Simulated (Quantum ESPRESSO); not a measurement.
Input of a Quantum ESPRESSO 7.5 run:

File pw.in:

```
&CONTROL
  calculation = 'relax'
  prefix = 'pwscf'
  outdir = './tmp'
  pseudo_dir = './pseudo'
  tprnfor = .true.
  disk_io = 'low'
  nstep = 40
  forc_conv_thr = 0.0004
  etot_conv_thr = 1d-05
/
&SYSTEM
  ibrav = 0
  nat = 10
  ntyp = 3
  ecutwfc = 82
  nbnd = 25
  occupations = 'fixed'
/
&ELECTRONS
  conv_thr = 2d-09
  electron_maxstep = 120
  mixing_beta = 0.5
/
&IONS
  ion_dynamics = 'bfgs'
/
ATOMIC_SPECIES
C     12.0110 C.upf
Si    28.0850 Si.upf
H      1.0080 H.upf
CELL_PARAMETERS angstrom
   3.0800000000    0.0000000000    0.0000000000
  -1.5400000000    2.6673582437    0.0000000000
   0.0000000000    0.0000000000   23.7900000000
ATOMIC_POSITIONS crystal
C      0.0000000000    0.0000000000    0.3194619588
Si     0.3333333333    0.6666666667    0.3459436738
C      0.3333333333    0.6666666667    0.4253888188
Si     0.6666666667    0.3333333333    0.4518705338
C      0.6666666667    0.3333333333    0.5313156789
Si     0.3333333333    0.6666666667    0.5577973939
C      0.3333333333    0.6666666667    0.6372425389
Si     0.0000000000    0.0000000000    0.6637242539
H      0.0000000000    0.0000000000    0.7267759563
H      0.0000000000    0.0000000000    0.2732240437
K_POINTS automatic
8 8 1 0 0 0
```

Potentials or basis: PseudoDojo 0.4.1 SR LDA standard.

Run with:

```sh
$ OMP_NUM_THREADS=1 mpirun -n 4 pw.x -nk 2 -in pw.in > pw.out
```

Question: Estimate the energy gained by relaxing.

Answer: 3.9 meV/atom.

Question: Estimate the band gap on the k mesh.

Answer: 2.51 eV, indirect (least direct gap 3.67 eV).

Final structure:
```xyz
10
Lattice="3.0800 0.0000 0.0000 -1.5400 2.6674 0.0000 0.0000 0.0000 23.7900" Properties=species:S:1:pos:R:3 pbc="T T T"
C     0.0000    0.0000    7.6738
Si    0.0000    1.7782    8.2541
C     0.0000    1.7782   10.1293
Si    1.5400    0.8891   10.7526
C     1.5400    0.8891   12.6341
Si    0.0000    1.7782   13.2494
C     0.0000    1.7782   15.1258
Si    0.0000    0.0000   15.7320
H     0.0000    0.0000   17.2339
H     0.0000    0.0000    6.5649
```

LDA gaps usually lie below the measured ones, often by a third to a half.

The LDA relaxation behind this (10 atoms in its input) took 9.4 min (wall time) on 4 MPI ranks of Intel Xeon Platinum 8375C (Ice Lake). The host was shared with other jobs.
